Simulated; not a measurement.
## rocksalt-structured GdP

Level of theory: DFT, r²SCAN, scalar-relativistic, collinear spin; plane waves to 500 eV with PAW datasets, Γ-centred 10×10×10 mesh, 0.05 eV Gaussian smearing; PAW files: the program's generated set soft_2.

```
Gd P
1.0
     0.00000    2.87055    2.87055
     2.87055    0.00000    2.87055
     2.87055    2.87055    0.00000
Gd P
1 1
Direct
  0.50000 0.50000 0.50000
  0.00000 0.00000 0.00000
```

The cell was built from a prototype; rock salt is the usual structure of such lanthanide and actinide compounds.

Magnetic state: ferromagnetic, site spin moments Gd 7.00; P -0.11 μB.

The cell above was scaled in volume, its shape and atoms being fixed by the lattice's symmetry. Energies are counted from the cell above.

```tsv
V (Å³/atom)	ΔE (meV/atom)	P (GPa)	largest moment (μB)
22.71	11.1	3.8	7.00
23.18	2.8	1.9	7.00
23.65	0.0	0.1	7.00
24.13	2.3	-1.6	7.01
24.60	9.1	-3.0	7.01
25.31	?	?	?
```

Problem. Fill in the withheld row.

Solution. ΔE (meV/atom): 27.0, P (GPa): -5.0, largest moment (μB): 7.01.

Problem. What do the points give for the equilibrium volume, the bulk modulus and its pressure derivative (third-order Birch–Murnaghan)?

Solution. V0 = 23.67 Å³/atom, B0 = 85 GPa, B0′ = 3.8.

B0·V0 = 85.1 GPa × 23.67 Å³ = 12.57 eV/atom sets the scale: near the minimum ΔE ≈ ½ B0 V0 x², with x = V/V0 − 1, and a pressure of 0.9 GPa squeezes the volume by about 1 %. At the ends of the curve: x = −4.1 % predicts 10.4 meV/atom and the run gives 11.1; x = +6.9 % predicts 30.1 meV/atom and the run gives 27.0. Compression costs more and expansion less than the parabola says, since the crystal stiffens as it shrinks; B0′ measures that.

Without a U the 4f levels of Gd lie too near the Fermi level, so their share of the states there, and what hangs on it, is overstated. For elements this heavy, spin–orbit coupling would shift levels and gaps; it isn't included here. The run wasn't fully tested for a lower electronic state. Site moments are of spin, integrated over atomic spheres. The moments were started parallel, and the real magnetic order may be another. The run is a metal.

Cost: 6 of the runs behind this (inputs of 2 atoms) needed 7 to 29 s of wall time each (median 8.4 s), on 2 threads of Intel Xeon Platinum 8488C (Sapphire Rapids). Launch command: `dft run input.yaml --threads 2 --pin off --max-ram 2662MiB --backend cpu --events-out ev --progress --plain --runs-dir out`. The hosts were shared, and the program was a development build.
